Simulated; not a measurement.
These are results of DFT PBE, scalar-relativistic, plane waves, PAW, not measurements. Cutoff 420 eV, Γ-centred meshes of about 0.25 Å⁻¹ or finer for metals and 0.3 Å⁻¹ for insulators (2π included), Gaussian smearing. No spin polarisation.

This relaxed Ta₂B₂O cell comes from a structure search over trial cells.

```xyz
5
Lattice="1.5531 0.8967 6.1838 -1.5531 0.8967 6.1838 0.0000 -1.7934 6.1838" Properties=species:S:1:pos:R:3 pbc="T T T"
Ta    0.0000    0.0000    7.7728
Ta    0.0000    0.0000   10.7786
B     0.0000    0.0000    3.0501
B     0.0000    0.0000   15.5013
O     0.0000    0.0000    0.0000
```

Question: Is this structure dynamically stable, and if not, what does it turn into?

Answer: It is locally stable on this q mesh, but a lower structure lies near. The phonons on a 3×3×3 q mesh of the computed 5-atom cell show no imaginary mode. (Phonon run: 12×12×12 k mesh, Gaussian smearing of 0.10 eV.) With atoms moved at random and symmetry off, it falls by 61 meV/atom into P-1 (No. 2). Conventional cell: a = 3.031 Å, b = 5.576 Å, c = 6.481 Å, α = 105.0°, β = 102.3°, γ = 90.5°. Around Ta on its first site lie 2 O at 2.19–2.22 Å, 6 B at 2.38–2.45 Å, 7 Ta at 3.03–3.26 Å and 1 O at 3.15 Å; Ta on its second site is surrounded by 2 O at 2.19–2.25 Å, 6 B at 2.38–2.46 Å, 1 O at 2.39 Å and 7 Ta at 3.03–3.26 Å; B on its first site has 3 B at 1.76–1.83 Å and 6 Ta at 2.38–2.46 Å; O has 4 Ta at 2.19–2.25 Å, 1 Ta at 2.39 Å and 2 O at 2.42–2.49 Å; 1 more site not described.

Space group P-1 (No. 2). a = 3.031 Å, b = 5.576 Å, c = 6.481 Å, α = 105.03°, β = 102.29°, γ = 90.46°
```tsv
atom	site	symmetry	x	y	z
Ta	2i	1	0.3816	0.9315	0.7372
Ta	2i	1	0.8849	0.4138	0.7436
B	2i	1	0.9973	0.8346	0.9941
B	2i	1	0.5020	0.3254	0.0027
O	2i	1	0.7817	0.6792	0.5435
```

These runs have no spin–orbit coupling, which can matter for Ta. Phonons of metals hang on the k mesh and the smearing.

Wall-clock times, where recorded: PBE cell relaxation (2 runs, 5 to 10 atoms), 22 to 90 s each on one thread; PBE phonon run, 27 min on 3 threads. They ran on AMD EPYC 9R45 (Zen 5). Launch command of the longest: `dft run input.yaml --threads 3 --pin off --max-ram 7680MiB --backend cpu --events-out ev --progress --plain --runs-dir out`. The times give a sense of scale, and aren't a controlled comparison. The hosts were shared, and the program was a development build.
